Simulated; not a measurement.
The elements of this relaxed trial crystal are hidden behind letters.

```
lattice vectors (Å)
   2.2716    1.3115    9.8810
  -2.2716    1.3115    9.8810
   0.0000   -2.6230    9.8810
fractional positions
X 0.9001 0.9001 0.9001
X 0.0999 0.0999 0.0999
X 0.6984 0.6984 0.6984
X 0.3016 0.3016 0.3016
Z 0.5000 0.5000 0.5000
Q 0.7941 0.7941 0.7941
Q 0.2059 0.2059 0.2059
Q 0.0000 0.0000 0.0000
```

Method: DFT PBE, scalar-relativistic, plane waves, PAW. The final run on the 8-atom cell used 420 eV, a Γ-centred 12×12×12 mesh, 0.10 eV smearing and collinear spin.

```
Space group                                 : R-3m (No. 166)
Conventional cell                           : a = 4.543 Å, c = 29.643 Å
Volume per atom                             : 22.08 Å³
Density                                     : 2.78 g/cm³
Formation energy                            : −0.69 eV/atom
Gap on the 12×12×12 mesh of the 8-atom cell : 0 eV (a metal)
Net moment per atom                         : 0.12 μB
```

Energies are uncorrected and count from the elements' standard states at the same level.

Q: X is an s-block element of period 3, Z is a d-block element of period 5 and Q is a p-block element of period 3. Which elements are they?

A: X = Na, Z = Ag, Q = S, so the formula is Na4AgS3. Density times volume gives a mean mass of 2.78 × 22.08/1.6605 = 37.0 u per atom, and this set has 37.0 u. Around Na on its first site lie 3 S at 2.75 Å, 1 S at 2.96 Å, 1 S at 3.14 Å, 3 Ag at 3.29 Å and 3 Na at 3.31 Å; Ag has 6 S at 2.87 Å and 6 Na at 3.29 Å; around S on a site of symmetry 3m lie 4 Na at 2.75–2.84 Å, 3 Ag at 2.87 Å, 1 Na at 3.14 Å and 3 S at 3.50 Å; 2 more sites not described. Other sets within the hints have nearly the same mass, so mass alone doesn't settle it; this one was computed.

Another magnetic order may lie lower. Symmetry constrained the relaxation, so the result can be a saddle point.

Time and hardware: of two of the runs behind this (PBE cell relaxation; inputs of 8 atoms), the shorter needed 57 s of wall time and the longer 3.9 min, on 1 to 4 threads of Arm Neoverse N1. Launch command of the longer: `dft run input.yaml --threads 4 --pin off --max-ram 10240MiB --backend cpu --events-out ev --progress --plain --runs-dir out`. The hosts were shared, so the times are rough. The program was a development build.
